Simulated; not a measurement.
All numbers below come from an electronic-structure code, DFT PBE, scalar-relativistic, plane waves, PAW. All cells share a 420 eV cutoff and Γ-centred k meshes spaced about 0.3 Å⁻¹ or finer (0.25 for metals, 2π included). No spin polarisation.

A search over trial structures of MgZr2N4 gave this relaxed cell.

```
Mg Zr N
1.0
     2.20803   -5.58301    0.00000
     2.20803    5.58301    0.00000
     0.00000    0.00000    3.80608
Mg Zr N
1 2 4
Direct
  0.00000 0.00000 0.00000
  0.65486 0.34514 0.50000
  0.34514 0.65486 0.50000
  0.84023 0.15976 0.50000
  0.15976 0.84023 0.50000
  0.56715 0.43284 0.00000
  0.43284 0.56715 0.00000
```

Wave vectors count in units of this cell's reciprocal vectors.

Question: Is this structure dynamically stable, and if not, what does it turn into?

Answer: No. The phonons on a 2×2×2 q mesh of the computed 7-atom cell go imaginary, to 321i cm⁻¹ at q = (-0.50, -0.50, 0.00). With atoms moved at random and symmetry off, it falls by 160 meV/atom into C2/m (No. 12). Conventional cell: a = 10.999 Å, b = 4.319 Å, c = 3.899 Å, β = 100.0°. Mg has 2 N at 2.14 Å, 4 N at 2.28 Å and 4 Zr at 3.10 Å; Zr has 6 N at 2.09–2.39 Å, 2 Mg at 3.10 Å and 3 Zr at 3.13–3.25 Å; N on its first site has 3 Zr at 2.09–2.19 Å and 1 Mg at 2.14 Å; N on its second site has 1 N at 1.46 Å, 1 Zr at 2.11 Å, 2 Mg at 2.28 Å and 2 Zr at 2.30–2.39 Å.

```cif
data_structure
_symmetry_space_group_name_H-M 'C2/m'
_symmetry_Int_Tables_number 12
_cell_length_a 10.9989
_cell_length_b 4.3190
_cell_length_c 3.8987
_cell_angle_alpha 90.000
_cell_angle_beta 99.982
_cell_angle_gamma 90.000
_cell_volume 182.40
loop_
_atom_site_label
_atom_site_type_symbol
_atom_site_symmetry_multiplicity
_atom_site_Wyckoff_symbol
_atom_site_fract_x
_atom_site_fract_y
_atom_site_fract_z
_atom_site_occupancy
Mg1 Mg 2 c 0.00000 0.00000 0.50000 1
Zr1 Zr 4 i 0.64582 0.00000 0.97481 1
N1 N 4 i 0.83862 0.00000 0.10525 1
N2 N 4 i 0.55042 0.00000 0.40030 1
```

Wall-clock times, where recorded: PBE cell relaxation (2 runs, 7 atoms), 71 s to 2.4 min each on one thread; PBE phonon run, 33 min on 3 threads. They ran on AMD EPYC 7R43 (Zen 3). Launch command of the longest: `dft run input.yaml --threads 3 --pin off --max-ram 7680MiB --backend cpu --events-out ev --progress --plain --runs-dir out`. This isn't a like-for-like benchmark. The hosts were shared, and the program was a development build.
